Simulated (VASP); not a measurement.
# SiC in VASP: relaxation of the atoms with PBE+D3(BJ)

Aim: the relaxation of the atoms of SiC with PBE+D3(BJ).

All numbers are computed with VASP 6.6.1; they aren't measurements. Logs are shortened: lines on timing, memory, paths and dates and some standing lists are left out, and cuts for length are marked.

**1. The structure**

The cell holds a slab with vacuum, 2 atoms: a = 3.134 Å, b = 3.134 Å, c = 21.986 Å, α = 90.00°, β = 90.00°, γ = 120.00°.

The cell was built by a generator and needn't be a form met in nature.

**2. Relaxation of the atoms, PBE+D3(BJ)**

Input file INCAR:

```
PREC = Accurate
ENCUT = 520
EDIFF = 1E-7
ISMEAR = 0
SIGMA = 0.04
LREAL = F
LASPH = T
NELM = 120
ALGO = Normal
ISIF = 2
LWAVE = F
LCHARG = F
LDIPOL = T
IDIPOL = 3
DIPOL = 0.5 0.5 0.500
GGA = PE
IVDW = 12
IBRION = 2
NSW = 90
EDIFFG = -0.02
KPAR = 2
```

Input file KPOINTS:

```
Automatic mesh
0
Gamma
  12 12 1
```

Input file POSCAR:

```
SiC
1.0
    3.1343704200      0.0000000000      0.0000000000
   -1.5671852100      2.7144444300      0.0000000000
    0.0000000000      0.0000000000     21.9859595600
Si C
1 1
Direct
    0.6666670000      0.3333330000      0.5000000000
    0.0000000000      1.0000000000      0.5000000000
```

Potentials or basis: VASP PAW PBE potentials, release 64 (Si, C).

Launch:

```console
$ cat potpaw_PBE.64/Si/POTCAR potpaw_PBE.64/C/POTCAR > POTCAR
$ mpirun -np 2 vasp_std > vasp.out
```

OUTCAR:

```text
PREC = Accurate
   ENCUT = 520
   EDIFF = 1E-7
   ISMEAR = 0
   LREAL = F
   LASPH = T
   NELM = 120
   ISIF = 2
   GGA = PE
   IVDW = 12
   IBRION = 2
   NSW = 90
   EDIFFG = -0.02
 IVDW          = 12

 ion  position               nearest neighbor table
   1  0.667  0.333  0.500-   2 1.81   2 1.81   2 1.81
   2  0.000  0.000  0.500-   1 1.81   1 1.81   1 1.81

  LATTYP: Found a hexagonal cell.
 ALAT       =     3.1343704200
 C/A-ratio  =     7.0144739179

  Lattice vectors:

 A1 = (   3.1343704200,   0.0000000000,   0.0000000000)
 A2 = (  -1.5671852100,   2.7144444300,   0.0000000000)
 A3 = (   0.0000000000,   0.0000000000,  21.9859595600)

Analysis of symmetry for initial positions (statically):
=====================================================================
 Subroutine PRICEL returns:
 Original cell was already a primitive cell.

 Routine SETGRP: Setting up the symmetry group for a
 hexagonal supercell.

 Subroutine GETGRP returns: Found 12 space group operations
 (whereof 12 operations were pure point group operations)
 out of a pool of 24 trial point group operations.

The static configuration has the point symmetry D_3h.

Analysis of symmetry for dynamics (positions and initial velocities):
=====================================================================
 Subroutine PRICEL returns:
 Original cell was already a primitive cell.

 Routine SETGRP: Setting up the symmetry group for a
 hexagonal supercell.

 Subroutine GETGRP returns: Found 12 space group operations
 (whereof 12 operations were pure point group operations)
 out of a pool of 24 trial point group operations.

The dynamic configuration has the point symmetry D_3h.

 Subroutine INISYM returns: Found 12 space group operations
 (whereof 12 operations are pure point group operations),
 and found     1 'primitive' translations

----------------------------------------------------------------------------------------

                                     Primitive cell

  volume of cell :     187.0582

  direct lattice vectors                    reciprocal lattice vectors
     3.134370420  0.000000000  0.000000000     0.319043338  0.184199755  0.000000000
    -1.567185210  2.714444430  0.000000000     0.000000000  0.368399511  0.000000000
     0.000000000  0.000000000 21.985959560     0.000000000  0.000000000  0.045483573

  length of vectors
     3.134370420  3.134370439 21.985959560     0.368399513  0.368399511  0.045483573

  position of ions in fractional coordinates (direct lattice)
[... 87 lines left out ...]
   EFERMI =   0.00;   METHOD = LEGACY
   ISMEAR =     0;   SIGMA  =   0.04  broadening in eV -4-tet -1-fermi 0-gaus
   EFERMI_NEDOS =   21; number of points for ismear=-14 and -15
   IALGO  =     38    algorithm
   IMIX   =      4    mixing-type and parameters
     AMIX     =   0.40;   BMIX     =  1.00
     AMIX_MAG =   1.60;   BMIX_MAG =  1.00
  volume/ion in A,a.u.               =      93.53       631.17
  Fermi-wavevector in a.u.,A,eV,Ry     =   0.572505  1.081878  4.459472  0.327762
  Thomas-Fermi vector in A             =   1.613405
   LORBIT       =      0    0 simple, 1 ext, 2 COOP (PROOUT), +10 PAW based schemes
   GGA     = PE    functional components
   LHFCALC =     F    Hartree Fock is set to
   AEXX    =    0.0000 exact exchange contribution
   IVDW    =    12    specifies the selected vdW correction
   LEPSILON=     F    determine dielectric tensor
   LRPA    =     F    only Hartree local field effects (RPA)
 conjugate gradient relaxation of ions
 non-spin polarized calculation
 Gauss-broadening in eV      SIGMA  =   0.04
  energy-cutoff  :      520.00
  volume of cell :      187.06
 maximum number of plane-waves:      5068
 NGX is ok and might be reduce to    24
   NGX = 11   NGY = 11   NGZ = 81

 dipolmoment           0.000000      0.000000     -0.000000 electrons x Angstroem

 number of electron       8.0000000 magnetization

 dipolmoment           0.000000      0.000000      0.000000 electrons x Angstroem

 Free energy of the ion-electron system (eV)
  ---------------------------------------------------
  ext. energy  EPLUGINS =         0.00000000
  ---------------------------------------------------
  free energy    TOTEN  =       -14.03612209 eV

  energy without entropy =      -14.03612209  energy(sigma->0) =      -14.03612209

 E-fermi :  -3.3361     XC(G=0):  -1.9633

 val. band max:       -3.5650422151   @ k =   0.3333   0.3333   0.0000
 cond. band min:      -1.1319659283   @ k =   0.3333   0.3333   0.0000
 fundamental gap:      2.4330762868
 Fermi energy:        -3.3360848928

 k-point     1 :       0.0000    0.0000    0.0000
  band No.  band energies     occupation
      1     -17.1063      2.00000
      2      -7.2293      2.00000
      3      -4.9497      2.00000
      4      -4.9497      2.00000
      5      -0.5699      0.00000
      6       1.1628      0.00000
      7       1.5001      0.00000
      8       2.0355      0.00000
[... 188 lines left out ...]
 k-point    19 :       0.3333    0.3333    0.0000
  band No.  band energies     occupation
      1     -13.6840      2.00000
      2     -10.8444      2.00000
      3      -9.1226      2.00000
      4      -3.5650      2.00000
      5      -1.1320      0.00000
      6       3.3027      0.00000
      7       3.4440      0.00000
      8       5.0590      0.00000

------------------------ aborting loop because EDIFF is reached ----------------------------------------

 vacuum level on the upper side and lower side of the slab       (xc-potential included)        -0.013        -0.013

 Edisp (eV)   -0.23914

 E8    (eV) :    -0.0950

  FORCE on cell =-STRESS in cart. coord.  units (eV):
  Direction    XX          YY          ZZ          XY          YZ          ZX
  --------------------------------------------------------------------------------------
  -------------------------------------------------------------------------------------
  Total      -1.57640    -1.57640    -0.00646     0.00000     0.00000     0.00000
  in kB     -13.50203   -13.50203    -0.05531     0.00000     0.00000     0.00000
  external pressure =       -9.02 kB  Pullay stress =        0.00 kB

 VOLUME and BASIS-vectors are now :
 -----------------------------------------------------------------------------
  energy-cutoff  :      520.00
  volume of cell :      187.06
      direct lattice vectors                 reciprocal lattice vectors
     3.134370420  0.000000000  0.000000000     0.319043338  0.184199755  0.000000000
    -1.567185210  2.714444430  0.000000000     0.000000000  0.368399511  0.000000000
     0.000000000  0.000000000 21.985959560     0.000000000  0.000000000  0.045483573

 POSITION                                       TOTAL-FORCE (eV/Angst)
 -----------------------------------------------------------------------------------
      1.56719      0.90481     10.99298        -0.000000      0.000000      0.000000
      0.00000      0.00000     10.99298         0.000000      0.000000      0.000000
 -----------------------------------------------------------------------------------
    total drift:                                0.000094     -0.000055      0.000000

  FREE ENERGIE OF THE ION-ELECTRON SYSTEM (eV)
  ---------------------------------------------------
  free  energy   TOTEN  =       -14.2752667661 eV

  energy  without entropy=      -14.2752667661  energy(sigma->0) =      -14.27526677

 reached required accuracy - stopping structural energy minimisation

 vacuum level on the upper side and lower side of the slab         1.465         1.465
```

OSZICAR:

```text
N       E                     dE             d eps       ncg     rms          rms(c)
DAV:   1     0.547190979125E+02    0.54719E+02   -0.27039E+03   304   0.665E+02
DAV:   2    -0.918175726940E+01   -0.63901E+02   -0.54419E+02   480   0.102E+02
DAV:   3    -0.166257373148E+02   -0.74440E+01   -0.74440E+01   472   0.533E+01
[... 13 lines left out ...]
DAV:  17    -0.140361158271E+02   -0.56878E-04   -0.62720E-06   440   0.765E-03    0.369E-04
DAV:  18    -0.140361187745E+02   -0.29474E-05   -0.49305E-08   464   0.104E-03    0.348E-04
DAV:  19    -0.140361218970E+02   -0.31225E-05   -0.12610E-07   416   0.118E-03    0.588E-05
DAV:  20    -0.140361220357E+02   -0.13869E-06   -0.19547E-09   464   0.226E-04    0.775E-05
DAV:  21    -0.140361220853E+02   -0.49608E-07   -0.15125E-09   360   0.171E-04
   1 F= -.14275267E+02 E0= -.14275267E+02  d E =-.142753E+02
```

Run time: 32 s. Hardware: 2 MPI ranks of Intel Xeon Platinum 8259CL at 2.50GHz (Skylake/Cascade Lake), shared host; peak memory 0.3 GiB.

Results:

```
Free energy                : -14.2753 eV
Band gap on the k mesh     : 2.43 eV, direct
Dispersion energy per atom : -0.120 eV
```

Final structure:
```
Si C
1.0
     3.13437    0.00000    0.00000
    -1.56719    2.71444    0.00000
     0.00000    0.00000   21.98596
Si C
1 1
Direct
  0.66667 0.33333 0.50000
  0.00000 0.00000 0.50000
```

Caveat: the relaxation stopped at its first step, so nothing moved.
